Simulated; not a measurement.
Computed with DFT PBE, scalar-relativistic, plane waves, PAW. Settings: cutoff 420 eV, Γ-centred meshes spaced at most about 0.3 Å⁻¹, and about 0.25 Å⁻¹ or finer for metals (2π included), Gaussian smearing. Collinear spin in cells that started with moments and kept them past the coarse steps, no spin elsewhere.

All energies are static (0 K, no zero-point motion).

Compare these two cells of La2NbF3, each relaxed at this level.

1. (site moments Nb 1.8 μB) Space group I4/mmm (No. 139), tetragonal, a = 5.772 Å, c = 9.384 Å. La is surrounded by 2 F at 2.35 Å, 2 F at 2.89 Å and 2 Nb at 2.89 Å; around Nb lie 4 La at 2.89 Å; around F on a site of symmetry -4m2 lie 2 La at 2.35 Å; F on a site of symmetry 4/mmm is surrounded by 4 La at 2.89 Å.

2. (site moments Nb 2.5 μB) Space group P6/mmm (No. 191), hexagonal, a = 5.972 Å, c = 3.877 Å. La is surrounded by 6 F at 2.59 Å, 3 Nb at 3.45 Å and 3 La at 3.45 Å; Nb is surrounded by 6 La at 3.45 Å, 12 F at 3.56 Å and 2 Nb at 3.88 Å; around F lie 4 La at 2.59 Å, 4 F at 2.99 Å and 4 Nb at 3.56 Å.

Problem. Which would you expect to be lower, and how large is the difference?

Solution. Cell 2 is lower, by 66 meV/atom. Cell 1 has space group I4/mmm (No. 139), 26.1 Å³/atom and no gap on its mesh; cell 2 has space group P6/mmm (No. 191), 20.0 Å³/atom and no gap. Counting F atoms around La and Nb (those within 1.25 times the shortest such distance or 1.15 times the sum of covalent radii, 1.27 where that leaves under three; a plus sign parts nearer from farther groups; the shortest distance is added where it exceeds 1.18 times the sum of covalent radii), cell 1 has La 2+2, Nb 8+4 from 3.7 Å and cell 2 has La 6, Nb 12 from 3.6 Å. The denser one is the lower, and pressure would at first widen the difference. Both come from invented guesses.

Another magnetic order may lie lower. Cells relaxed within their symmetry can be saddle points.

Time and hardware: of two of the runs behind this (PBE cell relaxation; inputs of 6 atoms), the shorter took 4.7 min of wall time and the longer 11 min, on one thread of Arm Neoverse V1. Launch command: `dft run input.yaml --threads 1 --pin off --max-ram 2560MiB --backend cpu --events-out ev --progress --plain --runs-dir out`. The hosts were shared, so the times are rough. The program was a development build.
